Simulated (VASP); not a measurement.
# Ta: core levels, initial state, 5 variants

Ta, slab, 7 atoms in the cell. PBE, core levels, initial state; PAW potentials Ta_pv (PBE set).

| Cell | Core level of Ta (eV) | Time (s) |
|---|---|---|
| as given | 20.24 | 39 |
| last atom moved along z (Å) = 0.01 | 20.25 | 38 |
| last atom moved along z (Å) = 0.02 | 20.26 | 38 |
| last atom moved along z (Å) = 0.05 | 20.29 | 37 |
| last atom moved along z (Å) = 0.1 | 20.35 | 33 |

Limits: Levels are depths of Ta 4f below the Fermi level; the Ta sites differ; the column shows the moved one.

## Input of the first row

INCAR:
```
SYSTEM = Ta
  ALGO = Normal
  EDIFF = 1E-7
  ENCUT = 350
  GGA = PE
  ICORELEVEL = 1
  ISMEAR = 0
  KPAR = 4
  LASPH = .True.
  LCHARG = .False.
  LREAL = .False.
  LWAVE = .False.
  NELM = 120
  PREC = Accurate
  SIGMA = 0.02
```

KPOINTS:
```
k-points
0
Gamma
  7 7 1
```

POSCAR:
```
Ta
1.0
    3.3025600000      0.0000000000      0.0000000000
    0.0000000000      3.3025600000      0.0000000000
    0.0000000000      0.0000000000     24.9076800000
Ta
7
Direct
    0.5000000000      0.5000000000      0.3011119462
    0.0000000000      0.0000000000      0.3674079641
    0.5000000000      0.5000000000      0.4337039821
    0.0000000000      0.0000000000      0.5000000000
    0.5000000000      0.5000000000      0.5662960179
    0.0000000000      0.0000000000      0.6325920359
    0.5000000000      0.5000000000      0.6988880538
```

Commands:
```
cat potpaw_PBE.64/Ta_pv/POTCAR > POTCAR
mpirun -np 4 vasp_std > vasp.out
```

VASP 6.6.1 took 39 s on 4 cores (Intel Xeon 6975P-C (Granite Rapids)), a shared host.
